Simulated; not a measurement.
Put InP in P-6m2 (No. 187): In on 2g; P on 2i. The cell of InP is invented: sheets of the InP type stacked in turn (elements of the layers in order: InP (InP type), InP (InP type)). A sheet's type names the database crystal that the layer was cut from.

All numbers below come from DFT PBE+D3(BJ), scalar-relativistic, plane waves, PAW. Cutoff 420 eV, Γ-centred mesh, Gaussian smearing, no spin polarisation.

Energies over the elements count from the elements' standard structures at the same level, with no fitted energy shifts. The references include black phosphorus.

Question: Which cell and coordinates does it relax to?

Answer:

Space group P-6m2 (No. 187). a = 4.130 Å, b = 4.130 Å, c = 6.958 Å, α = 90.00°, β = 90.00°, γ = 120.00°
| atom | site | symmetry | x | y | z |
| --- | --- | --- | --- | --- | --- |
| In | 2g | 3m. | 0.0000 | 0.0000 | 0.2007 |
| P | 2i | 3m. | 0.6667 | 0.3333 | 0.3406 |

In has 3 P at 2.58 Å and 1 In at 2.79 Å; around P lie 1 P at 2.22 Å and 3 In at 2.58 Å. Another local minimum with the same sites may exist.

Question: And its energy and gap?

Answer: The formation energy is −0.086 eV/atom. The gap on the 12×12×6 mesh of the 4-atom cell is 0.50 eV. Whether it is stable depends on the other phases of the system, which aren't compared here.

The last run used Gaussian smearing of 0.02 eV. Kohn–Sham gaps at this level usually fall short of measured ones. A later test with randomly moved atoms came back to the same energy, though modes that don't fit the test's cell weren't probed.

Wall time of the runs with 4 atoms in the input, where recorded: PBE+D3(BJ) single point, 3.5 s; PBE+D3(BJ) cell relaxation (3 runs), 21 to 67 s each. They ran on one thread of Arm Neoverse V1. Launch command: `dft run input.yaml --threads 1 --pin off --max-ram 2560MiB --backend cpu --events-out ev --progress --plain --runs-dir out`. The times give a sense of scale, and aren't a controlled comparison. The hosts were shared with other jobs. The program was a development build.
